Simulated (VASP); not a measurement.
# PbSe: thermal conductivity by Green and Kubo

PbSe, Fm-3m (no. 225), 216 atoms in the cell. PBE, molecular dynamics; PAW potentials Pb, Se (PBE set).

Ensemble: NVE; Target temperature (K): 500; Forces from: machine-learned force field; Force field trained on: 32 atoms, 2x2x2 mesh.

## Input

INCAR.step1:
```
  ML_LMLFF = T
  ML_MODE = run
  IBRION = 0
  ISYM = 0
  ML_OUTBLOCK = 10
  TEBEG = 500
  TEEND = 500
  MDALGO = 3
  LANGEVIN_GAMMA = 10 10
  ISIF = 2
  NSW = 4000
  POTIM = 3.0
  RANDOM_SEED = 144548 0 0
```

INCAR.step2:
```
  ML_LMLFF = T
  ML_MODE = run
  IBRION = 0
  ISYM = 0
  ML_OUTBLOCK = 4
  TEBEG = 500
  TEEND = 500
  MDALGO = 1
  ANDERSEN_PROB = 0.0
  ISIF = 2
  NSW = 60000
  POTIM = 3.0
  RANDOM_SEED = 144548 0 0
  ML_LHEAT = T
```

KPOINTS:
```
k-points
0
Gamma
  1 1 1
```

POSCAR.step1:
```
PbSe
1.0
   18.3639000000      0.0000000000      0.0000000000
    0.0000000000     18.3639000000      0.0000000000
    0.0000000000      0.0000000000     18.3639000000
Pb Se
108 108
Direct
    0.0000000000      0.0000000000      0.0000000000
    0.0000000000      0.0000000000      0.3333333333
    0.0000000000      0.0000000000      0.6666666667
    0.0000000000      0.3333333333      0.0000000000
    0.0000000000      0.3333333333      0.3333333333
    0.0000000000      0.3333333333      0.6666666667
    0.0000000000      0.6666666667      0.0000000000
    0.0000000000      0.6666666667      0.3333333333
    0.0000000000      0.6666666667      0.6666666667
    0.3333333333      0.0000000000      0.0000000000
    0.3333333333      0.0000000000      0.3333333333
    0.3333333333      0.0000000000      0.6666666667
    0.3333333333      0.3333333333      0.0000000000
    0.3333333333      0.3333333333      0.3333333333
    0.3333333333      0.3333333333      0.6666666667
    0.3333333333      0.6666666667      0.0000000000
    0.3333333333      0.6666666667      0.3333333333
    0.3333333333      0.6666666667      0.6666666667
    0.6666666667      0.0000000000      0.0000000000
    0.6666666667      0.0000000000      0.3333333333
    0.6666666667      0.0000000000      0.6666666667
    0.6666666667      0.3333333333      0.0000000000
    0.6666666667      0.3333333333      0.3333333333
    0.6666666667      0.3333333333      0.6666666667
    0.6666666667      0.6666666667      0.0000000000
    0.6666666667      0.6666666667      0.3333333333
    0.6666666667      0.6666666667      0.6666666667
    0.0000000000      0.1666666667      0.1666666667
    0.0000000000      0.1666666667      0.5000000000
    0.0000000000      0.1666666667      0.8333333333
    0.0000000000      0.5000000000      0.1666666667
    0.0000000000      0.5000000000      0.5000000000
    0.0000000000      0.5000000000      0.8333333333
    0.0000000000      0.8333333333      0.1666666667
    0.0000000000      0.8333333333      0.5000000000
    0.0000000000      0.8333333333      0.8333333333
    0.3333333333      0.1666666667      0.1666666667
    0.3333333333      0.1666666667      0.5000000000
    0.3333333333      0.1666666667      0.8333333333
    0.3333333333      0.5000000000      0.1666666667
    0.3333333333      0.5000000000      0.5000000000
    0.3333333333      0.5000000000      0.8333333333
    0.3333333333      0.8333333333      0.1666666667
    0.3333333333      0.8333333333      0.5000000000
    0.3333333333      0.8333333333      0.8333333333
    0.6666666667      0.1666666667      0.1666666667
    0.6666666667      0.1666666667      0.5000000000
    0.6666666667      0.1666666667      0.8333333333
    0.6666666667      0.5000000000      0.1666666667
    0.6666666667      0.5000000000      0.5000000000
    0.6666666667      0.5000000000      0.8333333333
    0.6666666667      0.8333333333      0.1666666667
    0.6666666667      0.8333333333      0.5000000000
    0.6666666667      0.8333333333      0.8333333333
    0.1666666667      0.0000000000      0.1666666667
    0.1666666667      0.0000000000      0.5000000000
    0.1666666667      0.0000000000      0.8333333333
    0.1666666667      0.3333333333      0.1666666667
    0.1666666667      0.3333333333      0.5000000000
    0.1666666667      0.3333333333      0.8333333333
    0.1666666667      0.6666666667      0.1666666667
    0.1666666667      0.6666666667      0.5000000000
    0.1666666667      0.6666666667      0.8333333333
    0.5000000000      0.0000000000      0.1666666667
    0.5000000000      0.0000000000      0.5000000000
    0.5000000000      0.0000000000      0.8333333333
    0.5000000000      0.3333333333      0.1666666667
    0.5000000000      0.3333333333      0.5000000000
    0.5000000000      0.3333333333      0.8333333333
[... 95 lines left out ...]
    0.0000000000      0.0000000000      0.8333333333
    0.0000000000      0.3333333333      0.1666666667
    0.0000000000      0.3333333333      0.5000000000
    0.0000000000      0.3333333333      0.8333333333
    0.0000000000      0.6666666667      0.1666666667
    0.0000000000      0.6666666667      0.5000000000
    0.0000000000      0.6666666667      0.8333333333
    0.3333333333      0.0000000000      0.1666666667
    0.3333333333      0.0000000000      0.5000000000
    0.3333333333      0.0000000000      0.8333333333
    0.3333333333      0.3333333333      0.1666666667
    0.3333333333      0.3333333333      0.5000000000
    0.3333333333      0.3333333333      0.8333333333
    0.3333333333      0.6666666667      0.1666666667
    0.3333333333      0.6666666667      0.5000000000
    0.3333333333      0.6666666667      0.8333333333
    0.6666666667      0.0000000000      0.1666666667
    0.6666666667      0.0000000000      0.5000000000
    0.6666666667      0.0000000000      0.8333333333
    0.6666666667      0.3333333333      0.1666666667
    0.6666666667      0.3333333333      0.5000000000
    0.6666666667      0.3333333333      0.8333333333
    0.6666666667      0.6666666667      0.1666666667
    0.6666666667      0.6666666667      0.5000000000
    0.6666666667      0.6666666667      0.8333333333
    0.0000000000      0.1666666667      0.0000000000
    0.0000000000      0.1666666667      0.3333333333
    0.0000000000      0.1666666667      0.6666666667
    0.0000000000      0.5000000000      0.0000000000
    0.0000000000      0.5000000000      0.3333333333
    0.0000000000      0.5000000000      0.6666666667
    0.0000000000      0.8333333333      0.0000000000
    0.0000000000      0.8333333333      0.3333333333
    0.0000000000      0.8333333333      0.6666666667
    0.3333333333      0.1666666667      0.0000000000
    0.3333333333      0.1666666667      0.3333333333
    0.3333333333      0.1666666667      0.6666666667
    0.3333333333      0.5000000000      0.0000000000
    0.3333333333      0.5000000000      0.3333333333
    0.3333333333      0.5000000000      0.6666666667
    0.3333333333      0.8333333333      0.0000000000
    0.3333333333      0.8333333333      0.3333333333
    0.3333333333      0.8333333333      0.6666666667
    0.6666666667      0.1666666667      0.0000000000
    0.6666666667      0.1666666667      0.3333333333
    0.6666666667      0.1666666667      0.6666666667
    0.6666666667      0.5000000000      0.0000000000
    0.6666666667      0.5000000000      0.3333333333
    0.6666666667      0.5000000000      0.6666666667
    0.6666666667      0.8333333333      0.0000000000
    0.6666666667      0.8333333333      0.3333333333
    0.6666666667      0.8333333333      0.6666666667
```

Commands (each step's output is kept before the next begins):
```
cat potpaw_PBE.64/Pb/POTCAR potpaw_PBE.64/Se/POTCAR > POTCAR
cp ../ML_FF ML_FF
cp INCAR.step1 INCAR
cp POSCAR.step1 POSCAR
mpirun -np 8 vasp_std > vasp.out
cp CONTCAR POSCAR
cp ../ML_FF ML_FF
cp INCAR.step2 INCAR
mpirun -np 8 vasp_std > vasp.out
```

## Result

- Thermal conductivity (W/(m K)): 1.32
- Spread over the three directions (W/(m K)): 0.47
- Mean temperature (K): 468

Running integral:

| Time (fs) | Conductivity (W/(m K)) |
|---|---|
| 0 | 0.00 |
| 1524 | -1.24 |
| 3060 | 1.51 |
| 4584 | 0.98 |
| 6120 | 0.96 |
| 7644 | 0.93 |
| 9180 | 1.06 |
| 10704 | 1.16 |
| 12240 | 1.79 |
| 13764 | 1.27 |

ML_HEAT:
```
NSTEP=         4 QXYZ= -0.81648071E-01  0.10078492E+00  0.60465260E-01
 NSTEP=         8 QXYZ= -0.79595092E-01  0.10988377E+00  0.67063728E-01
 NSTEP=        12 QXYZ= -0.71263393E-01  0.11228511E+00  0.61302501E-01
 NSTEP=        16 QXYZ= -0.55389382E-01  0.11449232E+00  0.44128953E-01
 NSTEP=        20 QXYZ= -0.31179053E-01  0.11964384E+00  0.15570131E-01
 NSTEP=        24 QXYZ= -0.41489194E-02  0.12820315E+00 -0.22599159E-01
 NSTEP=        28 QXYZ=  0.19422971E-01  0.13690901E+00 -0.65797956E-01
 NSTEP=        32 QXYZ=  0.37771357E-01  0.14132283E+00 -0.10686096E+00
 NSTEP=        36 QXYZ=  0.51490436E-01  0.13774465E+00 -0.13665221E+00
 NSTEP=        40 QXYZ=  0.62907052E-01  0.12625747E+00 -0.14820696E+00
 NSTEP=        44 QXYZ=  0.76966189E-01  0.11197527E+00 -0.13796805E+00
 NSTEP=        48 QXYZ=  0.10043253E+00  0.98593189E-01 -0.10973541E+00
[... further steps ...]
```

Limits: the forces come from a machine-learned force field (ML_FF) trained on 32 atoms, 2x2x2 mesh in a run that isn't shown, not from a calculation at each step; one short run of one cell: the integral has hardly settled, and the value can be off by half or more.

VASP 6.6.1 took 220 s on 8 cores (Intel Xeon 6975P-C (Granite Rapids)), a shared host.
